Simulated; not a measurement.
Structure relaxation of Sc6SnC

Level of theory: DFT PBE, scalar-relativistic, plane waves, PAW. Cutoff 420 eV, Γ-centred k mesh, Gaussian smearing, no spin polarisation in the final step.

This is the end of a relaxation of cell and atoms.

```
CELL_PARAMETERS angstrom
0.00000 5.04245 5.04245
5.04245 0.00000 5.04245
5.04245 5.04245 0.00000
ATOMIC_POSITIONS crystal
Sc 0.27774 0.27774 0.72226
Sc 0.72226 0.72226 0.27774
Sc 0.72226 0.27774 0.27774
Sc 0.27774 0.72226 0.72226
Sc 0.27774 0.72226 0.27774
Sc 0.72226 0.27774 0.72226
Sn 0.00000 0.00000 0.00000
C 0.50000 0.50000 0.50000
```

Formation energies are uncorrected and refer to the elements' standard structures at the same level.

Task: What space group does it have?

Result: Fm-3m (No. 225). Conventional cell: a = 10.085 Å. Around Sc lie 1 C at 2.24 Å; around Sn lie 6 Sc at 2.80 Å; C is coordinated by 6 Sc at 2.24 Å.

Task: How far does it lie from the elements in energy?

Result: 0.47 eV/atom.

Task: Is it a metal?

Result: Yes, bands cross the Fermi level on the 6×6×6 mesh.

The final run used a 6×6×6 mesh on its 8-atom cell and 0.10 eV smearing. The k mesh leaves about 4 meV/atom of noise in metals. The cell came from a trial start, so Sc6SnC may not exist in this structure.

Cost: 3 runs of about 1.2 core-minutes in all, on Oxide Virtual Turin-like Processor (Zen 5) (shared hosts).